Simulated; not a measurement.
**LiNbO₂: rattling a relaxed structure**

The structure comes from a proposed guess, relaxed at this level; another structure or a mixture of phases may lie lower.

Theory: DFT PBE, scalar-relativistic, plane waves, PAW. Settings: cutoff 420 eV, Γ-centred mesh 12×12×4 on the computed 8-atom cell, Gaussian smearing of 0.02 eV; no spin polarisation.

The cell below (8 atoms, space group P6_3/mmc (No. 194)) is relaxed within its symmetry.

```
Li Nb O
1.0
     2.92029    0.00000    0.00000
    -1.46015    2.52905    0.00000
     0.00000    0.00000   10.53191
Li Nb O
2 2 4
Direct
  0.00000 0.00000 0.50000
  0.00000 0.00000 0.00000
  0.66667 0.33333 0.25000
  0.33333 0.66667 0.75000
  0.33333 0.66667 0.12381
  0.33333 0.66667 0.37619
  0.66667 0.33333 0.62381
  0.66667 0.33333 0.87619
```

For the test it was strained at random (σ = 1.5 % a component), the atoms were moved at random (σ = 0.15 Å), and all was relaxed again on a coarse 6×6×2 mesh (in the run’s order of axes) with 0.10 eV smearing, with no symmetry imposed.

Q: Does it come back?

A: It returns, within 1 meV/atom of the unmoved cell on that mesh and with the same symmetry when read at 0.1 Å (C2/c at 0.01 Å, so small strains and shifts remain). So it is stable against the distortions that fit this cell and that this random move excites. Modes that don't fit the cell aren't tested.

Wall-clock times with 8 atoms in the input, where recorded: PBE single point, 0.69 s; PBE cell relaxation (2 runs), 12 to 21 s each. They ran on one thread of AMD EPYC 9R45 (Zen 5). Launch command: `dft run input.yaml --threads 1 --pin off --max-ram 2560MiB --backend cpu --events-out ev --progress --plain --runs-dir out`. Each time covers all that its run computed. The hosts were shared with other jobs. The program was a development build.
